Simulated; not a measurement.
An ordered 8-atom cell of B2SbAs on the zincblende lattice (Cm) at its r2SCAN geometry, run in a PAW code at 3 levels of theory. The calculation is spin-unpolarised, and the structure need not be a phase that has been made.

The r2SCAN input:
```yaml
crystal:
  lattice:
    - [5.8722816259, -1.7743449835, 0.001800139]
    - [5.8722816259, 1.7743449835, 0.001800139]
    - [-1.0658383473, 0.0, 6.065749225]
  atoms:
    - { symbol: As, position: [0.001641286, 0.001641286, 0.0079585082] }
    - { symbol: Sb, position: [0.4983511964, 0.4983511964, 0.4940408012] }
    - { symbol: As, position: [0.7477321539, 0.7477321539, 0.2456600868] }
    - { symbol: Sb, position: [0.2520843333, 0.2520843333, 0.7538815121] }
    - { symbol: B, position: [0.4468247748, 0.4468247748, 0.8321949379] }
    - { symbol: B, position: [0.9283096683, 0.9283096683, 0.2932511643] }
    - { symbol: B, position: [0.1824277149, 0.1824277149, 0.0771209272] }
    - { symbol: B, position: [0.6926288724, 0.6926288724, 0.5458920623] }
kpoints:
  mp_grid: { grid: [8, 8, 4] }
  band_path:
    path:
      - [0.0, 0.0, 0.0]
      - [-0.2735267431, 0.2735267431, 0.0]
      - [0.2735267431, 0.7264732569, 0.0]
      - [0.5, 0.5, 0.0]
      - [0.5, 0.5, -0.5]
      - [0.2657757637, 0.7342242363, -0.5]
      - [-0.2657757637, 0.2657757637, -0.5]
      - [0.0, 0.0, -0.5]
      - [0.0, 0.5, -0.5]
      - [0.40625, 0.40625, -0.190104]
      - [0.375, 0.375, -0.25]
    npoints: 1
hamiltonian:
  xc: r2scan
scf:
  occupations: { method: fixed }
  n_extra_bands: 6
output:
  forces: true
  stress: true
  eigenvalues: true
  write_density: true
  write_potential: true
  elf: true
  volumetric_format: npy
```

Main results, then, where recorded, the levels near the gap in eV from the Fermi energy (columns number the bands from 0), one row a point of the path (Γ, C, C₂, Y₂, M₂, D, D₂, A, L₂, (0.406, 0.406, -0.190), (3/8, 3/8, -1/4)):
```
Crystal: 8 atoms, lattice volume = 126.410 Å³
Symmetry: 2 space group operations
Space group: Cm (ITA 8)
```
```
Basis set: ecut = 500 eV, 3219 PW (Γ)
k-points: 78 of 256 (time reversal used)
SCF converged after 7 iterations
Free energy (F): -23352.412438 eV
Fermi energy:    10.903992 eV
--- Forces (eV/Å), atoms counted from 1 ---
  atom   1  As    -0.00045      0.00000      0.00034
  atom   2  Sb      0.00176      0.00000      0.00471
  atom   3  As      0.00115      0.00000    -0.00163
  atom   4  Sb      0.00009      0.00000      0.00514
  atom   5  B     -0.00112      0.00000    -0.00401
  atom   6  B     -0.00023      0.00000    -0.00044
  atom   7  B       0.00021      0.00000    -0.00206
  atom   8  B     -0.00143      0.00000    -0.00207
--- Stress (GPa, compression-positive) ---
        0.036807       0.000000       0.007756
        0.000000      -0.095577       0.000000
        0.007756       0.000000       0.055324
  P = ⅓ Tr σ = -0.0011 GPa (-0.011 kbar)
```
```tsv
band_32	band_33	band_34	band_35	band_36	band_37	band_38
-1.666	-0.238	-0.182	0.000	1.652	1.964	2.605
-4.429	-3.368	-3.226	-2.258	2.169	2.258	2.973
-4.429	-3.368	-3.226	-2.258	2.169	2.258	2.973
-1.340	-1.256	-1.145	-0.848	1.019	1.352	1.754
-3.009	-2.952	-1.632	-0.789	1.494	1.892	2.854
-3.535	-3.162	-2.634	-2.165	1.328	1.388	2.562
-3.535	-3.162	-2.634	-2.165	1.328	1.388	2.562
-2.034	-1.961	-1.653	-1.474	1.979	2.234	2.865
-3.395	-3.184	-1.959	-1.859	1.028	1.505	1.987
-2.172	-2.033	-1.627	-0.457	0.921	1.861	2.305
-2.528	-2.319	-1.760	-0.416	0.939	2.104	2.451
```

With r2SCAN the valence top lies at Γ and the conduction bottom at k = (0.406, 0.406, -0.190), 0.92 eV higher; the smallest vertical gap, at k = (3/8, 3/8, -1/4), is 1.35 eV.

HSE06. Against the first input these blocks differ (the band path and keys that only write files left aside):
```yaml
kpoints:
  mp_grid: { grid: [4, 4, 4] }
hamiltonian:
  xc: hse06
```

```
Basis set: ecut = 420 eV, 2459 PW (Γ)
k-points: 24 of 64 (time reversal used)
Exchange kernel: α = 0.2500, screened, ω = 0.2079 Å⁻¹, Wigner–Seitz truncation, v(0) = 1037.5042 eV·Å³, q-mesh 4×4×4
hybrid outer 1: dexx = +1.951e-2 eV, tail = 1.33e-4 eV
hybrid outer 2: dexx = +1.268e-6 eV, tail = 4.16e-8 eV, Δε = 1.39e-3 eV, ΔF = 1.14e-3 eV/Å
hybrid SCF converged: 2 outer / 14 inner (+4 warm-up)
Free energy (F): -23314.788019 eV
Fermi energy:    10.602278 eV
--- Forces (eV/Å), atoms counted from 1 ---
  atom   1  As    -0.01231      0.00000    -0.02420
  atom   2  Sb      0.00051      0.00000    -0.01438
  atom   3  As    -0.01096      0.00000    -0.02279
  atom   4  Sb    -0.00064      0.00000    -0.01370
  atom   5  B     -0.00694      0.00000      0.00262
  atom   6  B       0.01615      0.00000      0.02856
  atom   7  B       0.03183      0.00000      0.00450
  atom   8  B     -0.01761      0.00000      0.03936
--- Stress (GPa, compression-positive) ---
       -1.562098       0.000000      -0.058274
        0.000000      -0.685330       0.000000
       -0.058275       0.000000      -1.633512
  P = ⅓ Tr σ = -1.2936 GPa (-12.936 kbar)
```
```tsv
band_32	band_33	band_34	band_35	band_36	band_37	band_38
-1.716	-0.219	-0.160	0.000	2.192	2.487	3.128
-4.568	-3.454	-3.307	-2.294	2.638	2.730	3.492
-4.568	-3.454	-3.307	-2.294	2.638	2.730	3.492
-1.334	-1.248	-1.163	-0.862	1.470	1.799	2.317
-3.101	-3.004	-1.668	-0.804	1.989	2.387	3.440
-3.621	-3.229	-2.689	-2.197	1.762	1.828	3.041
-3.621	-3.229	-2.689	-2.197	1.762	1.828	3.041
-2.051	-2.014	-1.635	-1.502	2.516	2.766	3.402
-3.484	-3.263	-1.989	-1.882	1.456	1.929	2.473
-2.181	-2.043	-1.669	-0.462	1.369	2.330	2.879
-2.559	-2.333	-1.808	-0.421	1.390	2.591	3.025
```

With HSE06 the valence top lies at Γ and the conduction bottom at k = (0.406, 0.406, -0.190), 1.37 eV higher; the smallest vertical gap, at k = (3/8, 3/8, -1/4), is 1.81 eV. The mean pressure at these positions is -1.3 GPa, compression counted positive. (The program warns that its thresholds are loose for a hybrid's stress.)

**Question.** In the first input these blocks are replaced (the band path and keys that only write files left aside):
```yaml
kpoints:
  mp_grid: { grid: [4, 4, 4] }
hamiltonian:
  xc: pbe0
```
What comes out?

**Answer.**
```
Basis set: ecut = 420 eV, 2459 PW (Γ)
k-points: 24 of 64 (time reversal used)
hybrid outer 1: dexx = +2.865e-2 eV, tail = 1.68e-4 eV
hybrid outer 2: dexx = +3.808e-6 eV, tail = 7.64e-8 eV, Δε = 2.53e-3 eV, ΔF = 3.43e-3 eV/Å
hybrid SCF converged: 2 outer / 13 inner (+4 warm-up)
Free energy (F): -23313.332850 eV
Fermi energy:    10.272014 eV
--- Forces (eV/Å), atoms counted from 1 ---
  atom   1  As    -0.01378      0.00000    -0.02424
  atom   2  Sb      0.00175      0.00000    -0.01424
  atom   3  As    -0.01238      0.00000    -0.02260
  atom   4  Sb      0.00039      0.00000    -0.01337
  atom   5  B     -0.00945      0.00000    -0.00213
  atom   6  B       0.01894      0.00000      0.03311
  atom   7  B       0.03529      0.00000      0.00087
  atom   8  B     -0.02077      0.00000      0.04262
--- Stress (GPa, compression-positive) ---
       -1.674736       0.000000      -0.057936
        0.000000      -0.830820       0.000000
       -0.057936       0.000000      -1.743867
  P = ⅓ Tr σ = -1.4165 GPa (-14.165 kbar)
```
```tsv
band_32	band_33	band_34	band_35	band_36	band_37	band_38
-1.749	-0.208	-0.147	0.000	2.875	3.174	3.813
-4.635	-3.496	-3.347	-2.321	3.316	3.409	4.172
-4.635	-3.496	-3.347	-2.321	3.316	3.409	4.172
-1.344	-1.256	-1.187	-0.885	2.151	2.473	2.990
-3.150	-3.046	-1.697	-0.827	2.671	3.071	4.131
-3.667	-3.275	-2.721	-2.223	2.435	2.502	3.729
-3.667	-3.275	-2.721	-2.223	2.435	2.502	3.729
-2.072	-2.054	-1.652	-1.536	3.205	3.448	4.084
-3.525	-3.300	-2.011	-1.902	2.130	2.601	3.146
-2.206	-2.062	-1.703	-0.474	2.040	3.011	3.565
-2.590	-2.364	-1.844	-0.434	2.059	3.276	3.715
```
PBE0 gives an indirect gap of 2.04 eV, from Γ to k = (0.406, 0.406, -0.190); the least direct gap is 2.49 eV at k = (3/8, 3/8, -1/4). With the atoms held, the mean pressure is -1.4 GPa (compression positive). The stress of a hybrid is loosely converged here.

The hybrids run on coarser meshes, which limits their stresses and small splittings of levels.

Totals of different functionals can't be compared.

Spin-orbit coupling is left out, which matters wherever the heavy atoms make up the band edges.

The meshes of the hybrids are coarse, so their gaps aren't converged to the digits shown.

Wall time of the runs with 8 atoms in the input: PBE band structure, 18 s; r2SCAN single point, 32 s; PBE relaxation, 76 s; r2SCAN relaxation, 78 s; PBE0 single point, 3.8 min; HSE06 single point, 3.8 min. They ran on 4 threads of Arm Neoverse V2. Launch command: `dft run input.yaml --threads 4 --pin off --max-ram 6451MiB --backend cpu --events-out ev --progress --plain --runs-dir out`. The times give a sense of scale, and aren't a controlled comparison. The hosts were shared, and the program was a development build.
